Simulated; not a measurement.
Level of theory: DFT PBE, scalar-relativistic, plane waves, PAW, and for the lanthanide a 4f-in-core norm-conserving potential. All cells share a 690 eV cutoff and Γ-centred k meshes spaced about 0.3 Å⁻¹ or finer (0.25 for metals, 2π included). No spin polarisation.

Relaxed structures of SmTa3Cl2, with energies over the first row. Coordination counts Cl atoms around Sm and Ta (those within 1.25 times the shortest such distance or 1.15 times the sum of covalent radii, 1.27 where that leaves under three; a plus sign parts nearer from farther groups; the shortest distance is added where it exceeds 1.18 times the sum of covalent radii; a slash parts the counts of unlike sites).

```json
{"#": "1", "form": "P-3m1", "sites": "Sm 1a; Ta 2d, 1b; Cl 2d", "V (Å³/atom)": "22.3", "coordination": "Sm 6, Ta 1/6+6 from 4.0 Å", "ΔE (meV/atom)": "0"}
{"#": "2", "form": "P4mm", "sites": "Sm 1b; Ta 1a, 2c; Cl 2c", "V (Å³/atom)": "23.2", "coordination": "Sm 4, Ta 1/4+4 from 3.8 Å", "ΔE (meV/atom)": "58"}
```

A further structure, relaxed alike:

```cif
data_structure
_symmetry_space_group_name_H-M 'P 1'
_symmetry_Int_Tables_number 1
_cell_length_a 4.8461
_cell_length_b 4.8461
_cell_length_c 8.7303
_cell_angle_alpha 92.316
_cell_angle_beta 92.316
_cell_angle_gamma 38.649
_cell_volume 127.93
loop_
_atom_site_label
_atom_site_type_symbol
_atom_site_fract_x
_atom_site_fract_y
_atom_site_fract_z
_atom_site_occupancy
Sm1 Sm 0.00000 0.00000 0.00000 1
Ta1 Ta 0.28429 0.28429 0.63670 1
Ta2 Ta 0.71571 0.71571 0.36330 1
Ta3 Ta 0.00000 0.00000 0.50000 1
Cl1 Cl 0.28194 0.28194 0.14526 1
Cl2 Cl 0.71806 0.71806 0.85474 1
```

Problem. Where does it fall in the ranking, and at what energy?

Solution. It falls between rows 1 and 2, 36 meV/atom above row 1, with space group C2/m (No. 12) and 21.3 Å³/atom. Counting Cl atoms around Sm and Ta, this cell has Sm 6, Ta 2/6 from 4.0 Å and row 1 has Sm 6, Ta 1/6+6 from 4.0 Å. Sm is surrounded by 6 Cl at 2.82–2.89 Å, 2 Sm at 3.21 Å and 6 Ta at 4.00–4.19 Å; Ta on a site of symmetry m has 2 Cl at 2.58 Å, 5 Ta at 2.81–2.92 Å, 2 Ta at 3.21 Å and 3 Sm at 4.00–4.19 Å; around Ta on a site of symmetry 2/m lie 6 Ta at 2.81–2.84 Å and 2 Ta at 3.21 Å; Cl has 2 Ta at 2.58 Å, 3 Sm at 2.82–2.89 Å and 4 Cl at 3.04–3.21 Å.

The k mesh leaves some 4 meV/atom of noise in the energy of each metallic cell. These runs have no spin–orbit coupling, which can matter for Ta. Trial moments fell under 0.15 μB along the way in P-3m1, C2/m and P4mm; another start might hold them. With atoms moved at random, row 1 (by 10 meV/atom) fell into a lower structure. Row 2 and the further cell had no clear such test and can be saddle points.

The lanthanide is trivalent by construction, without f bands, f moments or other valences.

Wall-clock times, where recorded: PBE single point (6 runs, 6 atoms), 54 to 94 s each on one thread; PBE cell relaxation (3 runs, 6 atoms), 2.6 to 8.5 min each on one thread; PBE phonon run, 10 min on 3 threads. They ran on Arm Neoverse V1. Launch command of the longest: `dft run input.yaml --threads 3 --pin off --max-ram 8448MiB --backend cpu --events-out ev --progress --plain --runs-dir out`. Each time covers all that its run computed. The hosts were shared with other jobs. The program was a development build.
